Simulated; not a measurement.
# 7 guesses for Si₂Se and where they end

The calculation used DFT PBE, scalar-relativistic, plane waves, PAW. All cells share a 420 eV cutoff and Γ-centred k meshes spaced at most about 0.3 Å⁻¹ (about 0.25 or finer for metals, 2π included). No spin polarisation in the final relaxations.

Each guess was relaxed in cell and atoms at zero pressure, within the symmetry of its start. All energies are static (0 K, no zero-point motion). Coordination counts Se atoms around Si (those within 1.25 times the shortest such distance or 1.15 times the sum of covalent radii; the shortest distance is added where it is long for a bond; a slash parts the counts of unlike sites).

```csv
guess,made from,start group,V start (Å³/atom),end group,V end (Å³/atom),coordination at the end,gap on mesh (eV),E over the lowest end (meV/atom)
1,random cell,P4_2/mmc,22.4,P4_2/mmc,33.6,Si 2,0,484
2,Pb2Au type,I4/mcm,17.9,P4/mmm,19.3,Si 4 from 2.9 Å,0,10
3,PrGa2 type,P6/mmm,20.0,P6/mmm (AlB2),19.2,Si 6 from 3.1 Å,0,0
4,P2Ru type,Pnnm,15.8,Pnnm (anti-marcasite),19.4,Si 3,0,181
5,ErIr2 type,Fd-3m,19.5,Fd-3m,17.5,Si 6 from 3.1 Å,0,270
6,Er2In type,P6_3/mmc,21.0,P6_3/mmc,18.1,Si 5/6 from 3.1 Å,0,232
7,random cell,Pn-3m,19.3,?,?,?,?,?
```

Guess 7 as it starts:

```cif
data_structure
_symmetry_space_group_name_H-M 'Pn-3m:1'
_symmetry_Int_Tables_number 224
_cell_length_a 4.8740
_cell_length_b 4.8740
_cell_length_c 4.8740
_cell_angle_alpha 90.000
_cell_angle_beta 90.000
_cell_angle_gamma 90.000
_cell_volume 115.78
loop_
_atom_site_label
_atom_site_type_symbol
_atom_site_symmetry_multiplicity
_atom_site_Wyckoff_symbol
_atom_site_fract_x
_atom_site_fract_y
_atom_site_fract_z
_atom_site_occupancy
Si1 Si 4 c 0.75000 0.75000 0.75000 1
Se1 Se 2 a 0.00000 0.00000 0.00000 1
```

Question: Predict the end of this guess and its energy over the lowest end.

Answer: It ends in the cuprite type, space group Pn-3m (No. 224), with a = 5.656 Å, 30.2 Å³/atom and no gap. It lies 0.89 eV/atom over the lowest end, above guess 1 and so the highest of the set. Counting Se atoms around Si, this end has Si 2 and the lowest (guess 3) has Si 6 from 3.1 Å. The lowest (guess 3) holds Si–Si nets (shortest 2.34 Å); in this end the shortest Si–Si distance is 4.00 Å.

```xyz
6
Lattice="5.6562 0.0000 0.0000 0.0000 5.6562 0.0000 0.0000 0.0000 5.6562" Properties=species:S:1:pos:R:3 pbc="T T T"
Si    4.2421    4.2421    4.2421
Si    1.4140    1.4140    4.2421
Si    1.4140    4.2421    1.4140
Si    4.2421    1.4140    1.4140
Se    0.0000    0.0000    0.0000
Se    2.8281    2.8281    2.8281
```

Energies over the elements count from the elements' standard structures at the same level, with no fitted energy shifts.

Question: Is the lowest end bound against the elements?

Answer: No: its formation energy is +0.37 eV/atom. It can't be a ground state, since the elements alone are lower.

For metals, differences of a few meV/atom aren't resolved. A magnetic state wasn't ruled out in cells without spin, among them Fd-3m, Pn-3m. The reference form of Se is held partly by dispersion forces, which this level lacks. Cells relaxed within their symmetry can be saddle points; a later kick test found a lower structure for Si2Se P6/mmm. A lower structure may well exist outside this small set. Some structure types and database cells were kept out of the candidates from the start, so a known form may be missing.

Cost: 7 of the runs behind this (PBE cell relaxation; inputs of 3 to 6 atoms) needed 13 s to 5.9 min of wall time each (median 45 s), on one thread of Intel Xeon 6975P-C (Granite Rapids). Launch command: `dft run input.yaml --threads 1 --pin off --max-ram 2560MiB --backend cpu --events-out ev --progress --plain --runs-dir out`. The hosts were shared, so the times are rough. The program was a development build.
